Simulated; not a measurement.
# Structure relaxation of CaI₂

The calculation used an electronic-structure code, DFT PBE, scalar-relativistic, plane waves, PAW. Cutoff 420 eV, Γ-centred k mesh, Gaussian smearing, no spin polarisation in the final step.

The start puts CaI₂ on the sites of a reported ZnCl2 cell (P4_2/nmc, No. 137), with Ca in place of Zn, I in place of Cl, at a guessed volume.

```
Ca I
1.0
     4.44078    0.00000    0.00000
     0.00000    4.44078    0.00000
     0.00000    0.00000   12.80625
Ca I
2 4
Direct
  0.00000 0.00000 0.00000
  0.50000 0.50000 0.50000
  0.00000 0.50000 0.12500
  0.00000 0.50000 0.62500
  0.50000 0.00000 0.37500
  0.50000 0.00000 0.87500
```

Cell and atoms relax at zero pressure; the relaxation can't lower the symmetry of the start. After a coarse first stage the cell is made exact in the group found at 0.06 Å.

Formation energies are uncorrected and refer to the elements' standard structures at the same level.

(1) What does it relax into?

(2) What are its volume, energy, density and gap?

Results:

(1) It keeps P4_2/nmc (No. 137). Conventional cell: a = 4.931 Å, c = 13.962 Å. Around Ca lie 4 I at 3.02 Å; I has 2 Ca at 3.02 Å.

```
Ca I
1.0
     4.93132    0.00000    0.00000
     0.00000    4.93132    0.00000
     0.00000    0.00000   13.96237
Ca I
2 4
Direct
  0.00000 0.00000 0.00000
  0.50000 0.50000 0.50000
  0.00000 0.50000 0.12468
  0.00000 0.50000 0.62468
  0.50000 0.00000 0.37532
  0.50000 0.00000 0.87532
```

(2) The volume per atom is 56.6 Å³, the density is 2.9 g/cm³ and the energy over the elements is -1.480 eV/atom. The gap on the 6×6×2 mesh is 3.94 eV.

The final run used a 6×6×2 mesh on its 6-atom cell and 0.02 eV smearing. Weakly bound directions are ill-defined at this level, which has no dispersion term. Spin–orbit coupling is left out. A structure relaxed within its symmetry needn't be a true minimum.

Cost: 3 runs of about 3.5 core-minutes in all, on Intel Xeon Platinum 8259CL (Skylake/Cascade Lake) (shared hosts).